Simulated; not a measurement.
# Diamond alloy of Si and Ge (8 of 128 Si sites exchanged), 128 atoms

PAW, plane waves. PBEsol relaxation of volume and atoms (shape held) at the single k point (½, ½, ½); single points on the relaxed atoms at the Γ point alone, onto which points of the small cell's zone fold. Arrangement: quasirandom. No spin–orbit coupling unless named.

Relaxed structure:

```
Si Ge
1.0
     0.00000   10.89374   10.89374
    10.89374    0.00000   10.89374
    10.89374   10.89374    0.00000
Si Ge
120 8
Direct
  0.99785 0.00208 0.00184
  0.50009 0.99959 0.00076
  0.99981 0.49987 0.99970
  0.99989 0.00009 0.49939
  0.25014 0.24999 0.24961
  0.50034 0.49929 0.00011
  0.50082 0.00048 0.49789
  0.74991 0.25008 0.24977
  0.00005 0.49993 0.49972
  0.24923 0.74927 0.25218
  0.24914 0.25133 0.74942
  0.50000 0.50050 0.49911
  0.75009 0.74991 0.24984
  0.24969 0.74944 0.74925
  0.75138 0.74946 0.74955
  0.06165 0.06377 0.06313
  0.56266 0.06257 0.06269
  0.06246 0.56210 0.06243
  0.06262 0.06255 0.56173
  0.31241 0.31282 0.31231
  0.56301 0.56175 0.06279
  0.56347 0.06326 0.55972
  0.81278 0.31278 0.31179
  0.06235 0.56268 0.56242
  0.31249 0.81259 0.31287
  0.30950 0.31377 0.81336
  0.56270 0.56231 0.56233
  0.81235 0.81241 0.31284
  0.81332 0.31434 0.81353
  0.31182 0.81010 0.81303
  0.81295 0.81209 0.81261
  0.99987 0.00007 0.25015
  0.24917 0.25042 0.00034
  0.49999 0.99988 0.24984
  0.74963 0.25033 0.00046
  0.99985 0.50001 0.24979
  0.25079 0.74766 0.99894
  0.99890 0.99842 0.74857
  0.24995 0.25031 0.49940
  0.49971 0.50003 0.24996
  0.74986 0.74993 0.99996
  0.75023 0.25019 0.49875
  0.99994 0.50029 0.74969
  0.24988 0.74981 0.50014
  0.49951 0.50049 0.74980
  0.75020 0.74989 0.49959
  0.06255 0.06277 0.31229
  0.31227 0.31275 0.06245
  0.56283 0.06294 0.31140
  0.81240 0.31270 0.06281
  0.06242 0.56216 0.31289
  0.31264 0.31262 0.56218
  0.56253 0.56290 0.31194
  0.81198 0.81221 0.06273
  0.56448 0.06138 0.81431
  0.81335 0.31333 0.55980
  0.06225 0.56286 0.81226
  0.31273 0.81240 0.56218
  0.56378 0.55968 0.81319
  0.81244 0.81269 0.56228
  0.99946 0.25074 0.99981
  0.24995 0.99997 0.24986
  0.49950 0.25002 0.00079
  0.74998 0.99972 0.25005
  0.99855 0.74883 0.99872
  0.00042 0.25003 0.49900
  0.24994 0.49988 0.24983
  0.50291 0.74846 0.00001
  0.50013 0.25024 0.49875
  0.74983 0.50017 0.24965
  0.75060 0.99922 0.74968
  0.99985 0.74991 0.50024
  0.24931 0.50050 0.74983
  0.50011 0.74980 0.49928
  0.75031 0.50040 0.74958
  0.06211 0.31277 0.06263
  0.31260 0.06256 0.31201
  0.56234 0.31254 0.06296
  0.81262 0.06274 0.31218
  0.06239 0.31311 0.56181
  0.31213 0.56230 0.31296
  0.56289 0.81235 0.06289
  0.31132 0.06505 0.81378
  0.56329 0.31343 0.55961
  0.81254 0.56282 0.31207
  0.81279 0.05991 0.81330
  0.06242 0.81267 0.56237
  0.31233 0.56240 0.81237
  0.56327 0.81337 0.55968
  0.81277 0.56258 0.81253
  0.24856 0.00286 0.00000
  0.75019 0.99937 0.00031
  0.99992 0.25017 0.24970
  0.24989 0.49980 0.99973
  0.25007 0.99980 0.49921
  0.49983 0.25002 0.24986
  0.75008 0.49979 0.99992
  0.75049 0.00010 0.49915
  0.99931 0.74887 0.25267
  0.99917 0.25364 0.74863
  0.24981 0.49981 0.50006
  0.49988 0.75001 0.24986
  0.75008 0.50034 0.49917
  0.99981 0.74974 0.74951
  0.31256 0.06316 0.06268
  0.81144 0.06313 0.06313
  0.06291 0.31269 0.31190
  0.31304 0.56138 0.06257
  0.31389 0.06327 0.55920
  0.56249 0.31288 0.31189
  0.81257 0.56256 0.06237
  0.81250 0.06273 0.56226
  0.06209 0.81271 0.31334
  0.06244 0.31332 0.81247
  0.31253 0.56246 0.56236
  0.56264 0.81253 0.31206
  0.56112 0.31428 0.81423
  0.81257 0.56253 0.56225
  0.06257 0.81170 0.81183
  0.56502 0.81062 0.81383
  0.75077 0.25012 0.75000
  0.50090 0.00015 0.74990
  0.31282 0.81269 0.06205
  0.05880 0.06434 0.81248
  0.25187 0.99961 0.74915
  0.06117 0.81223 0.06297
  0.49948 0.25082 0.74978
  0.50109 0.74898 0.74963
```

Question: What are the mean bond lengths by pair (pairs within 1.2 times the sum of covalent radii, less contacts 15 % beyond the pair's median; cation–cation pairs of compounds aside; long ionic contacts are cut short by that bound)?

Answer: Ge–Ge 2.429 ± 0.000 Å (standard deviation, 1 bonds); Ge–Si 2.388 ± 0.004 Å (standard deviation, 30 bonds); Si–Si 2.354 ± 0.005 Å (standard deviation, 225 bonds).

Question: What gap lies between the top filled and the lowest empty level in the single points?

Answer: HSE06 1.26 eV (54 s on NVIDIA GB200). An indirect band minimum needn't fold onto Γ of this cell; where it doesn't, these gaps are too wide.
